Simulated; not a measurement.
All numbers below come from DFT PBE, scalar-relativistic, plane waves, PAW. Settings: cutoff 420 eV, Γ-centred meshes spaced at most about 0.3 Å⁻¹, and about 0.25 Å⁻¹ or finer for metals (2π included), Gaussian smearing. No spin polarisation in the final relaxations.

These are static total energies at zero pressure.

Compare these two cells of MoRu5, each relaxed at this level.

A.

```
Mo Ru
1.0
     2.71254    0.00000    0.00000
    -1.35627    2.34913    0.00000
     0.00000    0.00000   13.34263
Mo Ru
1 5
Cartesian
  0.0000 0.0000 6.6713
  1.3563 0.7830 8.9510
  0.0000 1.5661 4.3916
  1.3563 0.7830 2.1904
  0.0000 0.0000 0.0000
  0.0000 1.5661 11.1522
```

B.

```
Mo Ru
1.0
     4.75443    0.00000    0.00000
    -2.37721    4.11745    0.00000
     0.00000    0.00000    4.31633
Mo Ru
1 5
Direct
  0.00000 0.00000 0.00000
  0.33333 0.66667 0.00000
  0.66667 0.33333 0.00000
  0.66152 0.66152 0.50000
  0.33848 0.00000 0.50000
  0.00000 0.33848 0.50000
```

Task: Which would you expect to be lower, and how large is the difference?

Result: B is lower, by 163 meV/atom. A has Mo and Ru ordered on fcc sites, space group P-3m1 (No. 164), 14.2 Å³/atom and no gap on its mesh; B has Mo and Ru ordered on hcp sites, space group P-62m (No. 189), 14.1 Å³/atom and no gap. In A, Mo is surrounded by 6 Mo at 2.71 Å and 6 Ru at 2.77 Å; Ru on a site of symmetry 3m is surrounded by 9 Ru at 2.70–2.71 Å and 3 Mo at 2.77 Å; Ru on a second site of symmetry 3m has 12 Ru at 2.69–2.71 Å; 1 more site not described. In B, around Mo lie 12 Ru at 2.69–2.74 Å; around Ru on a site of symmetry -6 lie 9 Ru at 2.67–2.74 Å and 3 Mo at 2.74 Å; around Ru on a site of symmetry m2m lie 10 Ru at 2.67–2.79 Å and 2 Mo at 2.69 Å. Both come from invented guesses.

Cells relaxed within their symmetry can be saddle points.

Of two of the runs behind this (PBE cell relaxation; inputs of 6 atoms), the shorter took 2.7 min of wall time and the longer 3.1 min, on one thread of Intel Xeon Platinum 8259CL (Skylake/Cascade Lake). Launch command: `dft run input.yaml --threads 1 --pin off --max-ram 2560MiB --backend cpu --events-out ev --progress --plain --runs-dir out`. The hosts were shared with other jobs. The program was a development build.
